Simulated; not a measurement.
## LaHg: the change of pressure and energy above given cell with volume ratio

Results calculated with an electronic-structure code, not measured. Plane-wave density functional theory, PAW datasets, Gaussian smearing 0.05 eV: equation of state, the given zero-pressure cell scaled in volume with shape and atoms relaxed.

The cell before it is scaled or strained (space group Pm-3m, No. 221):
```
cell vectors (Å)
   3.8808     0.0000     0.0000
   0.0000     3.8808     0.0000
   0.0000     0.0000     3.8808
atoms (fractions of the cell vectors)
La  0.00000  0.00000  0.00000
Hg  0.50000  0.50000  0.50000
```

Settings of every row: functional RPBE; exact exchange fraction 0; fraction rule fixed; exchange screening 0 Å⁻¹; dispersion D4; spin treatment none; moment partition spheres; spin axis none; wave cutoff 420 eV; k mesh 8x8x8.

Atom hubbard u: 0 on all atoms.

Limits: no spin-orbit coupling, which matters for these elements.

| row | volume ratio | V (Å³/atom) | pressure (GPa) | energy above given cell (meV per atom) |
| --- | --- | --- | --- | --- |
| 1 | 0.96 | 28.054 | 2.33 | 8.14 |
| 2 | 0.98 | 28.639 | 1.1 | 1.96 |
| 3 | 1 | 29.223 | -0.01 | 0 |
| 4 | 1.02 | 29.808 | ? | ? |
| 5 | 1.04 | 30.392 | -1.91 | 7.18 |

Question: what pressure and energy above given cell should row 4 give?

Worked fit of pressure. Take u = (V_r/V)^(2/3) − 1 with V_r = 28.931 Å³ an atom, which is twice the finite (Eulerian) strain; such expansions in the strain, on which the Birch-Murnaghan equation of state is built, carry the rest volume and the bulk modulus. The shown rows have u = 0.02073, 0.00679, -0.00667, -0.03231. Least squares give pressure = 0.53 + 82.41 × u + 212.8 × u² GPa; a straight line predicts inner rows, each left out in turn, worse (root mean square 0.094 against 0.00054 GPa). All shown rows lie on it to the printed digit. The pressure vanishes at u = -0.0065, or V = 29.22 Å³ an atom, and there the bulk modulus with shape and atoms relaxed is B = −V dP/dV = (2/3)(1 + u) dP/du = 52.7 GPa. The withheld row has u = -0.01971, so the fit gives 0.53 + 82.41 × (-0.01971) + 212.8 × (-0.01971)² = -1.01 GPa.

The calculation gave -1.01 GPa. The fit meets it to the printed digit.

Worked fit of energy above given cell. Take u = (V_r/V)^(2/3) − 1 with V_r = 28.931 Å³ an atom, which is twice the finite (Eulerian) strain; such expansions in the strain, on which the Birch-Murnaghan equation of state is built, carry the rest volume and the bulk modulus. The shown rows have u = 0.02073, 0.00679, -0.00667, -0.03231. Least squares give energy above given cell = 0.478 + 144.1 × u + 10879.1 × u² meV per atom; a straight line predicts inner rows, each left out in turn, worse (root mean square 4.8 against 0.0033 meV per atom). All shown rows lie on it to the printed digit. Its lowest point lies at u = -0.0066, or V = 29.22 Å³ an atom, and the curvature there gives the bulk modulus with shape and atoms relaxed, B = (4/9)(1 + u)² E″(u)/V = 52.3 GPa. The withheld row has u = -0.01971, so the fit gives 0.478 + 144.1 × (-0.01971) + 10879.1 × (-0.01971)² = 1.86 meV per atom.

The calculation gave 1.86 meV per atom. The fit meets it to the printed digit.

Time and hardware: 5 of the runs behind this (inputs of 2 atoms) needed 0.86 to 0.94 s of wall time each (median 0.88 s), on 4 threads of Arm Neoverse V1. Launch command: `dft run input.yaml --threads 4 --pin off --max-ram 6144MiB --backend cpu --events-out ev --progress --plain --runs-dir out`. The hosts were shared, and the program was a development build.
